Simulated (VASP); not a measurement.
# ZrO2 (Fm-3m) in VASP: settings compared

Aim: see how the results for ZrO2 move with the level of theory and the settings. Levels: PBE, PBEsol, LDA, HSE06. Tasks: single point.

Everything below comes from runs of VASP 6.6.1. Logs are shortened: lines on timing, memory, paths and dates and some standing lists are left out, and cuts for length are marked.

## 1. The structure

Symmetry: Fm-3m, No. 225, cubic system. The conventional cell has a = 5.200 Å, b = 5.200 Å, c = 5.200 Å, α = 90.00°, β = 90.00°, γ = 90.00°. Zr (site symmetry m-3m) has 8 O at 2.25 Å as nearest neighbours. O (site symmetry -43m) is surrounded by 4 Zr at 2.25 Å.

The cell was built by a generator and needn't be a form met in nature.

## 2. Single point, PBE

INCAR

```
SYSTEM = ZrO2
PREC     = Accurate       ! precision mode
ENCUT    = 700            ! plane-wave cutoff, eV
EDIFF    = 1E-6           ! SCF threshold, eV
ISMEAR   = 0              ! smearing method
SIGMA    = 0.05           ! smearing width, eV
LREAL    = .FALSE.        ! projectors in reciprocal space
LASPH    = .TRUE.         ! aspherical terms in the spheres
NELM     = 100            ! most SCF steps
ALGO     = Normal         ! electronic algorithm
ISIF     = 2              ! what is computed and relaxed
LWAVE    = .FALSE.        ! write WAVECAR
LCHARG   = .FALSE.        ! write CHGCAR
GGA      = PE             ! functional
NBANDS   = 19             ! bands
```

KPOINTS

```
Automatic mesh
0
G
  6 6 6
  0 0 0
```

POSCAR

```
ZrO2
1.0
    0.0000000000      2.6000000000      2.6000000000
    2.6000000000      0.0000000000      2.6000000000
    2.6000000000      2.6000000000      0.0000000000
Zr O
1 2
Direct
    0.0000000000      0.0000000000      0.0000000000
    0.2500000000      0.2500000000      0.2500000000
    0.7500000000      0.7500000000      0.7500000000
```

Potentials or basis: VASP PAW PBE potentials, release 64 (Zr_sv, O).

Command:

```bash
$ cat potpaw_PBE.64/Zr_sv/POTCAR potpaw_PBE.64/O/POTCAR > POTCAR
$ mpirun -np 1 vasp_std > vasp.out
```

OUTCAR:

```text
SYSTEM = ZrO2
   PREC = Accurate
   ENCUT = 700
   EDIFF = 1E-6
   ISMEAR = 0
   LREAL = .FALSE.
   LASPH = .TRUE.
   NELM = 100
   ISIF = 2
   GGA = PE

 ion  position               nearest neighbor table
   1  0.000  0.000  0.000-   3 2.25   3 2.25   3 2.25   2 2.25   3 2.25   2 2.25   2 2.25   2 2.25

   2  0.250  0.250  0.250-   1 2.25   1 2.25   1 2.25   1 2.25
   3  0.750  0.750  0.750-   1 2.25   1 2.25   1 2.25   1 2.25

  LATTYP: Found a face centered cubic cell.
 ALAT       =     5.2000000000

  Lattice vectors:

 A1 = (   0.0000000000,   2.6000000000,   2.6000000000)
 A2 = (   2.6000000000,   0.0000000000,   2.6000000000)
 A3 = (   2.6000000000,   2.6000000000,   0.0000000000)

Analysis of symmetry for initial positions (statically):
=====================================================================
 Subroutine PRICEL returns:
 Original cell was already a primitive cell.

 Routine SETGRP: Setting up the symmetry group for a
 face centered cubic supercell.

 Subroutine GETGRP returns: Found 48 space group operations
 (whereof 48 operations were pure point group operations)
 out of a pool of 48 trial point group operations.

The static configuration has the point symmetry O_h .

Analysis of symmetry for dynamics (positions and initial velocities):
=====================================================================
 Subroutine PRICEL returns:
 Original cell was already a primitive cell.

 Routine SETGRP: Setting up the symmetry group for a
 face centered cubic supercell.

 Subroutine GETGRP returns: Found 48 space group operations
 (whereof 48 operations were pure point group operations)
 out of a pool of 48 trial point group operations.

The dynamic configuration has the point symmetry O_h .

 Subroutine INISYM returns: Found 48 space group operations
 (whereof 48 operations are pure point group operations),
 and found     1 'primitive' translations

----------------------------------------------------------------------------------------

                                     Primitive cell

  volume of cell :      35.1520

  direct lattice vectors                    reciprocal lattice vectors
     0.000000000  2.600000000  2.600000000    -0.192307692  0.192307692  0.192307692
     2.600000000  0.000000000  2.600000000     0.192307692 -0.192307692  0.192307692
     2.600000000  2.600000000  0.000000000     0.192307692  0.192307692 -0.192307692

  length of vectors
     3.676955262  3.676955262  3.676955262     0.333086694  0.333086694  0.333086694

  position of ions in fractional coordinates (direct lattice)
     0.000000000  0.000000000  0.000000000
     0.250000000  0.250000000  0.250000000
     0.750000000  0.750000000  0.750000000

  ion indices of the primitive-cell ions
   primitive index   ion index
                 1           1
                 2           2
                 3           3

----------------------------------------------------------------------------------------

 KPOINTS: Automatic mesh

Automatic generation of k-mesh.
 Grid dimensions read from file:
 generate k-points for:    6    6    6

 Generating k-lattice:

  Cartesian coordinates                     Fractional coordinates (reciprocal lattice)
    -0.032051282  0.032051282  0.032051282     0.166666667  0.000000000  0.000000000
     0.032051282 -0.032051282  0.032051282     0.000000000  0.166666667  0.000000000
     0.032051282  0.032051282 -0.032051282     0.000000000  0.000000000  0.166666667

  Length of vectors
     0.055514449  0.055514449  0.055514449

  Shift w.r.t. Gamma in fractional coordinates (k-lattice)
     0.000000000  0.000000000  0.000000000

 Subroutine IBZKPT returns following result:
 ===========================================

 Found     16 irreducible k-points:

 Following reciprocal coordinates:
            Coordinates               Weight
  0.000000  0.000000  0.000000      1.000000
  0.166667  0.000000  0.000000      8.000000
  0.333333  0.000000  0.000000      8.000000
  0.500000  0.000000  0.000000      4.000000
  0.166667  0.166667  0.000000      6.000000
  0.333333  0.166667  0.000000     24.000000
[... 8 lines left out ...]
 -0.333333  0.333333  0.166667     24.000000
 -0.333333  0.500000  0.166667     12.000000
   k-points           NKPTS =     16   k-points in BZ     NKDIM =     16   number of bands    NBANDS=     19
   number of dos      NEDOS =    301   number of ions     NIONS =      3
   total plane-waves  NPLWV =  32768
   dimension x,y,z NGX =    32 NGY =   32 NGZ =   32
   dimension x,y,z NGXF=    64 NGYF=   64 NGZF=   64
   ions per type =               1   2
   NGX,Y,Z   is equivalent  to a cutoff of  14.47, 14.47, 14.47 a.u.
   NGXF,Y,Z  is equivalent  to a cutoff of  28.94, 28.94, 28.94 a.u.
 SYSTEM =  ZrO2
   PREC   = accura    normal or accurate (medium, high low for compatibility)
   ISTART =      0    job   : 0-new  1-cont  2-samecut
   ICHARG =      2    charge: 1-file 2-atom 10-const
   ISPIN  =      1    spin polarized calculation?
   LNONCOLLINEAR =      F non collinear calculations
   LSORBIT =      F    spin-orbit coupling
   LASPH  =      T    aspherical Exc in radial PAW
   ENCUT  =  700.0 eV  51.45 Ry    7.17 a.u.   7.93  7.93  7.93*2*pi/ulx,y,z
   NELM   =    100;   NELMIN=  2; NELMDL= -5     # of ELM steps
   EDIFF  = 0.1E-05   stopping-criterion for ELM
   LREAL  =      F    real-space projection
   EDIFFG = 0.1E-04   stopping-criterion for IOM
   NSW    =      0    number of steps for IOM
   IBRION =     -1    ionic relax: 0-MD 1-quasi-New 2-CG
   NFREE  =      0    steps in history (QN), initial steepest desc. (CG)
   ISIF   =      2    stress and relaxation
   ISYM   =      2    0-nonsym 1-usesym 2-fastsym
   POTIM  = 0.5000    time-step for ionic-motion
   TEBEG  =    0.0;   TEEND  =   0.0 temperature during run
   PSTRESS=    0.0 pullay stress
   NELECT =      24.0000    total number of electrons
   NUPDOWN=      -1.0000    fix difference up-down
   EMIN   =  10.00;   EMAX   =-10.00  energy-range for DOS
   EFERMI =   0.00;   METHOD = LEGACY
   ISMEAR =     0;   SIGMA  =   0.05  broadening in eV -4-tet -1-fermi 0-gaus
   EFERMI_NEDOS =   21; number of points for ismear=-14 and -15
   IALGO  =     38    algorithm
   IMIX   =      4    mixing-type and parameters
     AMIX     =   0.40;   BMIX     =  1.00
     AMIX_MAG =   1.60;   BMIX_MAG =  1.00
  volume/ion in A,a.u.               =      11.72        79.07
  Fermi-wavevector in a.u.,A,eV,Ry     =   1.441546  2.724127 28.273661  2.078055
  Thomas-Fermi vector in A             =   2.560166
   LORBIT       =      0    0 simple, 1 ext, 2 COOP (PROOUT), +10 PAW based schemes
   GGA     = PE    functional components
   LHFCALC =     F    Hartree Fock is set to
   AEXX    =    0.0000 exact exchange contribution
   IVDW    =     0    specifies the selected vdW correction
   LEPSILON=     F    determine dielectric tensor
   LRPA    =     F    only Hartree local field effects (RPA)
 non-spin polarized calculation
 Gauss-broadening in eV      SIGMA  =   0.05
  energy-cutoff  :      700.00
  volume of cell :       35.15
 maximum number of plane-waves:      1492
   NGX = 15   NGY = 15   NGZ = 15

 number of electron      24.0000002 magnetization

 Free energy of the ion-electron system (eV)
  ---------------------------------------------------
  ext. energy  EPLUGINS =         0.00000000
  ---------------------------------------------------
  free energy    TOTEN  =       -28.52869816 eV

  energy without entropy =      -28.52869816  energy(sigma->0) =      -28.52869816

 E-fermi :   6.8637     XC(G=0): -11.4413

 val. band max:        6.5109731403   @ k =   0.5000   0.5000   0.0000
 cond. band min:       9.6864161827   @ k =   0.0000   0.0000   0.0000
 fundamental gap:      3.1754430424
 Fermi energy:         6.8637175711

 k-point     1 :       0.0000    0.0000    0.0000
  band No.  band energies     occupation
      1     -41.8834      2.00000
      2     -19.6927      2.00000
      3     -19.6927      2.00000
      4     -19.6927      2.00000
      5     -11.3773      2.00000
      6      -9.0547      2.00000
[... 11 lines left out ...]
     18      15.1249      0.00000
     19      20.3911      0.00000

 k-point     2 :       0.1667    0.0000    0.0000
  band No.  band energies     occupation
      1     -41.8752      2.00000
      2     -19.8287      2.00000
      3     -19.7060      2.00000
      4     -19.7060      2.00000
      5     -11.0732      2.00000
      6      -9.2747      2.00000
[... 11 lines left out ...]
     18      14.8006      0.00000
     19      19.7400      0.00000

 k-point     3 :       0.3333    0.0000    0.0000
  band No.  band energies     occupation
      1     -41.8587      2.00000
      2     -20.0815      2.00000
      3     -19.7325      2.00000
      4     -19.7325      2.00000
      5     -10.5710      2.00000
      6      -9.5408      2.00000
[... 11 lines left out ...]
     18      15.5058      0.00000
     19      19.0192      0.00000

 k-point     4 :       0.5000    0.0000    0.0000
  band No.  band energies     occupation
      1     -41.8504      2.00000
      2     -20.1997      2.00000
      3     -19.7457      2.00000
      4     -19.7457      2.00000
      5     -10.4698      2.00000
      6      -9.4912      2.00000
[... 231 lines left out ...]
     18      16.8337      0.00000
     19      20.2925      0.00000

 k-point    15 :      -0.3333    0.3333    0.1667
  band No.  band energies     occupation
      1     -41.8423      2.00000
      2     -20.0886      2.00000
      3     -19.9677      2.00000
      4     -19.7965      2.00000
      5     -10.0026      2.00000
      6      -9.7593      2.00000
[... 11 lines left out ...]
     18      17.5445      0.00000
     19      20.5421      0.00000

 k-point    16 :      -0.3333    0.5000    0.1667
  band No.  band energies     occupation
      1     -41.8395      2.00000
      2     -20.1406      2.00000
      3     -19.9329      2.00000
      4     -19.8259      2.00000
      5      -9.9756      2.00000
      6      -9.7211      2.00000
[... 11 lines left out ...]
     18      18.6507      0.00000
     19      20.5458      0.00000

------------------------ aborting loop because EDIFF is reached ----------------------------------------

  FORCE on cell =-STRESS in cart. coord.  units (eV):
  Direction    XX          YY          ZZ          XY          YZ          ZX
  --------------------------------------------------------------------------------------
  -------------------------------------------------------------------------------------
  Total       -2.2716374     -2.2716374     -2.2716374      0.0000000      0.0000000      0.0000000
  in kB     -103.5379491   -103.5379491   -103.5379491      0.0000000      0.0000000      0.0000000
  external PRESSURE =    -103.5379491 kB  Pullay stress =       0.0000000 kB

 VOLUME and BASIS-vectors are now :
 -----------------------------------------------------------------------------
  energy-cutoff  :      700.00
  volume of cell :       35.15
      direct lattice vectors                 reciprocal lattice vectors
     0.000000000  2.600000000  2.600000000    -0.192307692  0.192307692  0.192307692
     2.600000000  0.000000000  2.600000000     0.192307692 -0.192307692  0.192307692
     2.600000000  2.600000000  0.000000000     0.192307692  0.192307692 -0.192307692

 POSITION                                       TOTAL-FORCE (eV/Angst)
 -----------------------------------------------------------------------------------
      0.00000      0.00000      0.00000        -0.000000      0.000000      0.000000
      1.30000      1.30000      1.30000         0.000000      0.000000      0.000000
      3.90000      3.90000      3.90000        -0.000000     -0.000000     -0.000000
 -----------------------------------------------------------------------------------
    total drift:                                0.000000     -0.000000      0.000000

  FREE ENERGIE OF THE ION-ELECTRON SYSTEM (eV)
  ---------------------------------------------------
  free  energy   TOTEN  =       -28.5286981627 eV

  energy  without entropy=      -28.5286981627  energy(sigma->0) =      -28.52869816
```

It took 10 s on 1 thread of Intel Xeon Platinum 8488C (Sapphire Rapids), shared host; peak memory 0.18 GiB.

What came out:

```
Free energy            : -28.5287 eV
Pressure               : -10.4 GPa
Band gap on the k mesh : 3.18 eV, indirect (least direct gap 3.57 eV)
```

Levels at points of the mesh, in eV from the valence-band top:
```
           k point  band 8  band 9  band 10  band 11  band 12  band 13  band 14  band 15  band 16  band 17
(0.00, 0.00, 0.00)   -4.87   -4.87    -0.51    -0.51    -0.51     3.18     3.18     6.11     8.61     8.61
(0.50, 0.00, 0.00)   -3.91   -2.41    -2.41    -1.58    -1.58     3.74     3.74     5.52     7.80     7.80
(0.50, 0.50, 0.00)   -3.03   -3.03    -1.42    -1.42     0.00     3.57     4.40     5.27     6.73     6.73
```

A k mesh can miss the band edges. As with any semilocal functional, this PBE gap is likely too small.

## 3. Single point, PBEsol

INCAR, as its differences from that of step 2:

```diff
@@ -13,3 +13,3 @@
 LCHARG   = .FALSE.        ! write CHGCAR
-GGA      = PE             ! functional
+GGA      = PS             ! functional
 NBANDS   = 19             ! bands
```

KPOINTS is that of step 2.

POSCAR is that of step 2.

Potentials or basis: VASP PAW PBE potentials, release 64 (Zr_sv, O).

Command:

```bash
$ cat potpaw_PBE.64/Zr_sv/POTCAR potpaw_PBE.64/O/POTCAR > POTCAR
$ mpirun -np 1 vasp_std > vasp.out
```

OUTCAR:

```text
SYSTEM = ZrO2
   PREC = Accurate
   ENCUT = 700
   EDIFF = 1E-6
   ISMEAR = 0
   LREAL = .FALSE.
   LASPH = .TRUE.
   NELM = 100
   ISIF = 2
   GGA = PS

 ion  position               nearest neighbor table
   1  0.000  0.000  0.000-   3 2.25   3 2.25   3 2.25   2 2.25   3 2.25   2 2.25   2 2.25   2 2.25

   2  0.250  0.250  0.250-   1 2.25   1 2.25   1 2.25   1 2.25
   3  0.750  0.750  0.750-   1 2.25   1 2.25   1 2.25   1 2.25

  LATTYP: Found a face centered cubic cell.
 ALAT       =     5.2000000000

[... 534 lines left out ...]

  FORCE on cell =-STRESS in cart. coord.  units (eV):
  Direction    XX          YY          ZZ          XY          YZ          ZX
  --------------------------------------------------------------------------------------
  -------------------------------------------------------------------------------------
  Total       -3.7135546     -3.7135546     -3.7135546      0.0000000      0.0000000     -0.0000000
  in kB     -169.2584487   -169.2584487   -169.2584487      0.0000000      0.0000000     -0.0000000
  external PRESSURE =    -169.2584487 kB  Pullay stress =       0.0000000 kB

 VOLUME and BASIS-vectors are now :
 -----------------------------------------------------------------------------
  energy-cutoff  :      700.00
  volume of cell :       35.15
      direct lattice vectors                 reciprocal lattice vectors
     0.000000000  2.600000000  2.600000000    -0.192307692  0.192307692  0.192307692
     2.600000000  0.000000000  2.600000000     0.192307692 -0.192307692  0.192307692
     2.600000000  2.600000000  0.000000000     0.192307692  0.192307692 -0.192307692

 POSITION                                       TOTAL-FORCE (eV/Angst)
 -----------------------------------------------------------------------------------
      0.00000      0.00000      0.00000        -0.000000     -0.000000     -0.000000
      1.30000      1.30000      1.30000         0.000000     -0.000000      0.000000
      3.90000      3.90000      3.90000        -0.000000      0.000000     -0.000000
 -----------------------------------------------------------------------------------
    total drift:                                0.000000     -0.000000      0.000000

  FREE ENERGIE OF THE ION-ELECTRON SYSTEM (eV)
  ---------------------------------------------------
  free  energy   TOTEN  =       -29.7917485709 eV

  energy  without entropy=      -29.7917485709  energy(sigma->0) =      -29.79174857
```

stdout:

```text
POSCAR found type information on POSCAR ZrO
 POSCAR found :  2 types and       3 ions
 scaLAPACK will be used
 -----------------------------------------------------------------------------
|                                                                             |
|                                                                             |
|     You enforced a specific xc type in the INCAR file but a different       |
|     I HOPE YOU KNOW WHAT YOU ARE DOING!                                     |
|                                                                             |
 -----------------------------------------------------------------------------

 LDA part: xc-table for (Slater+PW92), standard interpolation
 POSCAR, INCAR and KPOINTS ok, starting setup
 FFT: planning ... GRIDC
 FFT: planning ... GRID_SOFT
 FFT: planning ... GRID
 WAVECAR not read
 entering main loop
```

Wall time 10 s (1 thread of Intel Xeon Platinum 8488C (Sapphire Rapids), shared host); peak memory 0.18 GiB.

What came out:

```
Free energy            : -29.7917 eV
Pressure               : -16.9 GPa
Band gap on the k mesh : 3.11 eV, indirect (least direct gap 3.49 eV)
```

Caveat: so large a pressure means that the cell lies far from this level's equilibrium, or that cutoff or potentials fall short; the potentials were made for another functional, which shifts forces and pressure.

[end of part 1 of 2]
